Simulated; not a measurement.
**Sn started on a Ga site in zincblende GaP, 64 atoms, charge +1**

Wanted: geometry, formation energy and gap levels of the defect, compared across PBEsol and HSE06.

Program: an electronic-structure code, PAW, plane waves. These are calculated values, not measurements.

### 1 Starting point

64 atoms (31 Ga, 1 Sn, 32 P); a = 10.877 Å, b = 10.877 Å, c = 10.877 Å, α = 90.00°, β = 90.00°, γ = 90.00°. All atoms were shaken off their sites by about 0.02 Å along each axis. Defect site 1: (0.500, 0.500, 0.500).

Plan of the steps: (2) PBEsol relaxation at the single k point (¼, ¼, ¼), on 8 threads of Intel Xeon 6975P-C; (3) HSE06 single point at the single k point (¼, ¼, ¼), on 8 threads of Intel Xeon 6975P-C.

### 2 Relaxation of the positions (PBEsol)

The input, in.yaml:

```yaml
crystal:
  lattice:
    - [10.876976, 0.000000, 0.000000]
    - [0.000000, 10.876976, 0.000000]
    - [0.000000, 0.000000, 10.876976]
  atoms:
    - { symbol: Ga, position: [0.997187, 0.998435, 0.000389] }
    - { symbol: Ga, position: [0.000845, 0.999288, 0.500597] }
    - { symbol: Ga, position: [0.998182, 0.499558, 0.999462] }
    - { symbol: Ga, position: [0.001362, 0.503858, 0.499771] }
    - { symbol: Ga, position: [0.499390, 0.996835, 0.002452] }
    - { symbol: Ga, position: [0.499757, 0.000680, 0.503962] }
    - { symbol: Ga, position: [0.499924, 0.502607, 0.001646] }
    - { symbol: Ga, position: [0.247505, 0.251463, 0.000125] }
    - { symbol: Ga, position: [0.248667, 0.251166, 0.497454] }
    - { symbol: Ga, position: [0.249285, 0.750570, 0.998618] }
    - { symbol: Ga, position: [0.249771, 0.748620, 0.500694] }
    - { symbol: Ga, position: [0.752615, 0.249922, 0.995687] }
    - { symbol: Ga, position: [0.750225, 0.247615, 0.499305] }
    - { symbol: Ga, position: [0.747959, 0.749692, 0.000586] }
    - { symbol: Ga, position: [0.748526, 0.750701, 0.498509] }
    - { symbol: Ga, position: [0.248421, 0.998881, 0.249463] }
    - { symbol: Ga, position: [0.250739, 0.000601, 0.749075] }
    - { symbol: Ga, position: [0.250095, 0.498645, 0.250753] }
    - { symbol: Ga, position: [0.249226, 0.498874, 0.748445] }
    - { symbol: Ga, position: [0.751223, 0.000486, 0.249135] }
    - { symbol: Ga, position: [0.751627, 0.001289, 0.750848] }
    - { symbol: Ga, position: [0.749510, 0.499522, 0.250386] }
    - { symbol: Ga, position: [0.753871, 0.502151, 0.747813] }
    - { symbol: Ga, position: [0.997837, 0.248650, 0.248574] }
    - { symbol: Ga, position: [0.997331, 0.252860, 0.749671] }
    - { symbol: Ga, position: [0.997988, 0.749947, 0.250206] }
    - { symbol: Ga, position: [0.997582, 0.750342, 0.752184] }
    - { symbol: Ga, position: [0.499085, 0.251943, 0.250716] }
    - { symbol: Ga, position: [0.497976, 0.250089, 0.751703] }
    - { symbol: Ga, position: [0.501015, 0.748702, 0.249181] }
    - { symbol: Ga, position: [0.499198, 0.748720, 0.747577] }
    - { symbol: Sn, position: [0.499892, 0.499729, 0.500948] }
    - { symbol: P, position: [0.124335, 0.123197, 0.125456] }
    - { symbol: P, position: [0.125676, 0.127949, 0.627782] }
    - { symbol: P, position: [0.121657, 0.626332, 0.123730] }
    - { symbol: P, position: [0.125340, 0.627566, 0.627284] }
    - { symbol: P, position: [0.623897, 0.124296, 0.121012] }
    - { symbol: P, position: [0.622743, 0.126146, 0.628388] }
    - { symbol: P, position: [0.624847, 0.622809, 0.125201] }
    - { symbol: P, position: [0.625902, 0.626504, 0.624350] }
    - { symbol: P, position: [0.373693, 0.378486, 0.124860] }
    - { symbol: P, position: [0.371958, 0.368489, 0.623500] }
    - { symbol: P, position: [0.374938, 0.872699, 0.120013] }
    - { symbol: P, position: [0.373452, 0.875609, 0.623866] }
    - { symbol: P, position: [0.877591, 0.376280, 0.125647] }
    - { symbol: P, position: [0.870122, 0.375416, 0.623983] }
    - { symbol: P, position: [0.877936, 0.876549, 0.123850] }
    - { symbol: P, position: [0.879092, 0.873657, 0.628883] }
    - { symbol: P, position: [0.375461, 0.125502, 0.375887] }
    - { symbol: P, position: [0.377618, 0.127285, 0.873394] }
    - { symbol: P, position: [0.374894, 0.622152, 0.374703] }
    - { symbol: P, position: [0.374349, 0.624620, 0.876042] }
    - { symbol: P, position: [0.876485, 0.125880, 0.375380] }
    - { symbol: P, position: [0.874050, 0.123953, 0.873992] }
    - { symbol: P, position: [0.869014, 0.623914, 0.376014] }
    - { symbol: P, position: [0.872843, 0.625002, 0.874859] }
    - { symbol: P, position: [0.125357, 0.376458, 0.376694] }
    - { symbol: P, position: [0.126869, 0.376051, 0.877278] }
    - { symbol: P, position: [0.125131, 0.876187, 0.373553] }
    - { symbol: P, position: [0.124850, 0.873593, 0.874321] }
    - { symbol: P, position: [0.621155, 0.373037, 0.376704] }
    - { symbol: P, position: [0.623177, 0.374593, 0.871539] }
    - { symbol: P, position: [0.626866, 0.877087, 0.375219] }
    - { symbol: P, position: [0.623700, 0.876829, 0.876491] }
  symmetry: { detect: false }
kpoints:
  mp_grid: { grid: [1, 1, 1], shift: [0.25, 0.25, 0.25] }
hamiltonian:
  xc: pbesol
total_charge: 1
scf:
  occupations: { method: fermi_dirac, width: 0.01 }
relax:
  f_tol: 0.03
  max_steps: 80
  escape_saddle: false
  adjacent_minimum: "off"
output:
  forces: true
  eigenvalues: true
  populations: true
  charged_corrections: { epsilon: 11.1 }
  write_density: true
  write_potential: true
  elf: true
  volumetric_format: npy
```

Started as:

```bash
$ dft run in.yaml --threads 8 --pin off --max-ram 17100MiB --runs-dir r --events-out ev --progress --plain
```

Further steps of the session: HSE06 single point.

Q: Predict the outcome of this session. Wanted: for each run, formation energy; host gap; top filled to lowest empty.

The runs gave:

```
             level                     time  formation energy (eV)  host gap (eV)  top filled to lowest empty (eV)
PBEsol, relaxation     47 s (8 CPU threads)                   0.51           1.46                             1.84
             HSE06  3.7 min (8 CPU threads)                   0.30           2.29                             2.74
```

```
     quantity                             value
   relaxation  5 recorded steps, 0.95 eV gained
largest shift     0.15 Å (P61 and others alike)
```

**In words.** Relaxation gains 0.95 eV, with shifts up to 0.15 Å (P61 and others alike). The formation energy at E_F = VBM goes from 0.51 eV (PBEsol) to 0.30 eV (HSE06), as the host gap goes from 1.46 to 2.29 eV. The reservoirs are the elements' reference phases; where the defect changes the composition, the value depends on that choice. HSE06 shows no level inside the gap that the count of atoms sharing it marks as tightly localised. Spin–orbit coupling is left out, which matters for the band edges of the heavier elements here. The host's edges were read at Γ, so band-like levels at this k point need not coincide with them. Finite-cell errors of some tenths of an eV remain in such numbers. The dielectric constant of 11.1 in the correction is an assumed value.
